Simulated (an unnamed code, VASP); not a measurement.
Given: the input of a run of the unnamed code on CuO.

File input.yaml:

```yaml
crystal:
  lattice:
    - [0.0, 2.32725273, 2.32725273]
    - [2.32725273, 0.0, 2.32725273]
    - [2.32725273, 2.32725273, 0.0]
  atoms:
    - { symbol: Cu, position: [0.0, 0.0, 0.0] }
    - { symbol: O, position: [0.25, 0.25, 0.25] }
hamiltonian:
  xc: pbe
  pseudopotentials: { kind: paw }
kpoints:
  mp_grid: { grid: [13, 13, 13] }
scf:
  occupations: { method: fermi_dirac, width: 0.05 }
output:
  forces: true
  stress: true
  eigenvalues: true
```

Potentials or basis: unnamed-code PAW.

The run is started by

```console
$ dft run input.yaml --threads 2 --pin off --max-ram 5632MiB --backend cpu --events-out ev --progress --plain --runs-dir out
```

Problem. Set up the same calculation for VASP 6.6.1. Potentials there: VASP PAW PBE potentials, release 64 (Cu, O).

Solution. As run (the cutoff follows the program's own potentials):

Contents of INCAR:

```
SYSTEM = CuO
PREC     = Accurate       ! precision mode
ENCUT    = 520            ! plane-wave cutoff, eV
EDIFF    = 1E-6           ! SCF threshold, eV
ISMEAR   = -1             ! smearing method
SIGMA    = 0.05           ! smearing width, eV
LREAL    = .FALSE.        ! projectors in reciprocal space
LASPH    = .TRUE.         ! aspherical terms in the spheres
NELM     = 100            ! most SCF steps
ALGO     = Normal         ! electronic algorithm
ISIF     = 2              ! what is computed and relaxed
LWAVE    = .FALSE.        ! write WAVECAR
LCHARG   = .TRUE.         ! write CHGCAR
GGA      = PE             ! functional
LELF     = .TRUE.         ! ELF
LVHAR    = .TRUE.       
NBANDS   = 16             ! bands
```

The input KPOINTS:

```
regular mesh
0
G
  13 13 13
  0 0 0
```

File POSCAR:

```
CuO
1.0
    0.0000000000      2.3272527300      2.3272527300
    2.3272527300      0.0000000000      2.3272527300
    2.3272527300      2.3272527300      0.0000000000
Cu O
1 1
Direct
    0.0000000000      0.0000000000      0.0000000000
    0.2500000000      0.2500000000      0.2500000000
```

Potentials or basis: VASP PAW PBE potentials, release 64 (Cu, O).

Command:

```console
$ cat potpaw_PBE.64/Cu/POTCAR potpaw_PBE.64/O/POTCAR > POTCAR
$ mpirun -np 1 vasp_std > vasp.out
```

Both were run:

|  | VASP | unnamed code | unnamed code less VASP |
| --- | --- | --- | --- |
| gap on the k mesh at the Fermi level (eV) | none | none | - |
| pressure (GPa) | -9.0 | -9.6 | -0.59 |

A gap of «none» marks a metal or a gap that the smearing closes. The functional is the same, so the differences come from potentials, cutoffs and numerics. The two sets of potentials don't hold the same shells in valence.

Caveats: an odd number of electrons without spin polarisation forces a metal; a magnetic or distorted state may lie lower; the run has no spin polarisation; semilocal functionals often make such compounds metallic where correlation or magnetic order opens a gap, which also shifts bond lengths; the pressure holds a Pulay correction of +0.6 GPa for the finite cutoff (unnamed code).

How long it took:

- unnamed code: 2 s of wall time on 2 threads of an Arm Neoverse V1, started by `dft run input.yaml --threads 2 --pin off --max-ram 5632MiB --backend cpu --events-out ev --progress --plain --runs-dir out`.

Each time is that of a single run on a host shared with other jobs, which can slow it. A time includes anything else that the run computed. The unnamed code was a development build.
